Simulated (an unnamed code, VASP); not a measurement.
SnS: VASP beside the unnamed code

```
Sn S
1.0
     1.85431   -2.65031    0.00000
     1.85431    2.65031    0.00000
     0.00000    0.00000    5.19418
Sn S
1 1
Direct
  0.00000 0.00000 0.00000
  0.50000 0.50000 0.50000
```

Change from the starting cell: species swapped into the TaW type (Cmmm, No. 65).

Alike in both runs: task single point; functional PBE; k mesh 6 × 6 × 4; occupations gaussian, width 0.1 eV; no spin polarisation.

|  | VASP | unnamed code |
| --- | --- | --- |
| version | VASP 6.6.1 | unnamed code |
| potentials or method | VASP PAW PBE potentials, release 64 (Sn_d, S) | scalar-relativistic, plane waves, PAW |
| plane-wave cutoff (eV) | 520 | 420 |
| valence electrons in the cell | 20 | 20 |

```tsv
	VASP	unnamed code	unnamed code less VASP
gap on the k mesh at the Fermi level (eV)	none	none	-
pressure (GPa)	-6.1	-6.0	+0.06
largest component of the traceless stress (GPa)	6.30	6.30	-0.002
```

A gap of «none» marks a metal or a gap that the smearing closes. The functional is the same, so the differences come from potentials, cutoffs and numerics.

Run times:

|  | VASP | unnamed code |
| --- | --- | --- |
| wall time | not given | 1.8 s |
| run on | 1 core | 1 thread |
| processor | Intel Xeon Platinum 8259CL (Skylake/Cascade Lake) | Intel Xeon Platinum 8375C (Ice Lake) |
| launch command | `mpirun -np 1 vasp_std > vasp.out` | `dft run input.yaml --threads 1 --pin off --max-ram 2048MiB --backend cpu --events-out ev --progress --plain --runs-dir out` |

Each time is that of a single run on a host shared with other jobs, which can slow it. A run may also have computed things that aren't shown. The unnamed code was a development build. These times show the scale of the cost.
